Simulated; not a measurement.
**Kick test of a cell of SiGeO4**

The cell was found from a structure generator's guess, not taken from experiment.

Theory: DFT PBE, scalar-relativistic, plane waves, PAW. Plane waves to 420 eV, a k mesh through Γ of 6×6×6 on the computed 6-atom cell and Gaussian smearing (0.02 eV); no spin polarisation.

The cell below (6 atoms, space group I-4 (No. 82)) is relaxed within its symmetry.

```xyz
6
Lattice="-2.5182 2.5182 3.7504 2.5182 -2.5182 3.7504 2.5182 2.5182 -3.7504" Properties=species:S:1:pos:R:3 pbc="T T T"
Si    0.0000    0.0000    0.0000
Ge    2.5182    0.0000    1.8752
O     1.8735    1.3142    2.8482
O     3.8324    0.6447    0.9022
O     0.6447    1.2040   -0.9022
O    -1.3142    1.8735    4.6526
```

For the test a repeat of it with 12 atoms (edges 5.17, 5.17, 7.12 Å) was strained at random (σ = 1.5 % a component), the atoms were moved at random (σ = 0.05 Å), and all was relaxed again on a coarse 4×4×2 mesh (in the run’s order of axes) with 0.10 eV smearing, with no symmetry imposed.

Task: What happens?

Result: It returns, within 1 meV/atom of the unmoved cell on that mesh and with the same symmetry when read at 0.1 Å (P1 at 0.01 Å, so small strains and shifts remain). So it is stable against the distortions that fit this cell and that this random move excites. Modes that don't fit the cell aren't tested.

Wall time of the runs, where recorded: PBE single point (12 atoms), 19 s; PBE cell relaxation (2 runs, 6 to 12 atoms), 73 s to 3 min each. They ran on one thread of Intel Xeon at 2.5 GHz (Skylake/Cascade Lake). This isn't a like-for-like benchmark. The hosts were shared, and the program was a development build.
